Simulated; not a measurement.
All numbers below come from DFT PBE, scalar-relativistic, plane waves, PAW. Settings: cutoff 420 eV, Γ-centred meshes spaced at most about 0.3 Å⁻¹, and about 0.25 Å⁻¹ or finer for metals (2π included), Gaussian smearing. No spin polarisation.

These are static total energies at zero pressure.

Two forms of Na₃Re₂Te₂ were relaxed alike.

A.

```
Na Re Te
1.0
     1.80428  -15.50557    0.00000
     1.80428   15.50557    0.00000
     0.00000    0.00000    3.29666
Na Re Te
3 2 2
Direct
  0.40215 0.59785 0.50000
  0.59785 0.40215 0.50000
  0.00000 0.00000 0.00000
  0.27570 0.72430 0.50000
  0.72430 0.27570 0.50000
  0.82879 0.17121 0.00000
  0.17121 0.82879 0.00000
```

B.

```
Na Re Te
1.0
     1.70320  -15.62686    0.00000
     1.70320   15.62686    0.00000
     0.00000    0.00000    3.33819
Na Re Te
3 2 2
Direct
  0.30445 0.69555 0.00000
  0.00000 0.00000 0.00000
  0.69555 0.30445 0.00000
  0.11446 0.88553 0.00000
  0.88553 0.11446 0.00000
  0.42391 0.57609 0.50000
  0.57609 0.42391 0.50000
```

**Question.** Which is lower in energy, and by how much?

**Answer.** A is lower, by 236 meV/atom. A has space group Cmmm (No. 65), 26.4 Å³/atom and no gap on its mesh; B has space group Cmmm (No. 65), 25.4 Å³/atom and no gap. Counting Na or Re atoms around Te (for each partner element, those within 1.25 times its shortest distance or 1.15 times the sum of covalent radii, where it is the nearest in units of that sum or under 1.3; a plus sign parts groups by distance over the sum of covalent radii), A has Te 8+2 and B has Te 4+4+2. The lower one is the more open, so pressure narrows the difference. Even the lower one lies +0.31 eV/atom against the reference forms of the elements (uncorrected), so neither is stable at this level. In A, around Na on a site of symmetry m2m lie 2 Na at 3.30 Å, 4 Te at 3.34 Å, 2 Na at 3.61 Å, 4 Na at 3.90 Å and 1 Re at 3.92 Å; Re is surrounded by 2 Re at 2.41 Å, 4 Te at 2.95 Å, 2 Re at 3.30 Å, 2 Re at 3.61 Å, 2 Te at 3.64 Å and 1 Na at 3.92 Å; around Te lie 4 Re at 2.95 Å, 2 Te at 3.30 Å, 4 Na at 3.34 Å, 2 Te at 3.61 Å and 2 Re at 3.64 Å; 1 more site not described. In B, Na on a site of symmetry m2m is surrounded by 2 Re at 3.05 Å and 4 Na at 3.34–3.41 Å; Re is surrounded by 4 Te at 2.67 Å, 2 Na at 3.05 Å, 4 Re at 3.34–3.41 Å and 1 Na at 3.58 Å; Te is surrounded by 4 Re at 2.67 Å, 4 Te at 3.34–3.41 Å, 4 Na at 3.37 Å and 2 Na at 4.09 Å; 1 more site not described. Both come from invented guesses. The lowest form computed isn't among them: it has space group C2/m (No. 12), 23.0 Å³/atom and lies 135 meV/atom below the best shown.

Spin–orbit coupling, which can matter for Re and Te, is left out. Cells relaxed within their symmetry can be saddle points. Some candidate types were left out of the draw beforehand, so a known form may be missing.
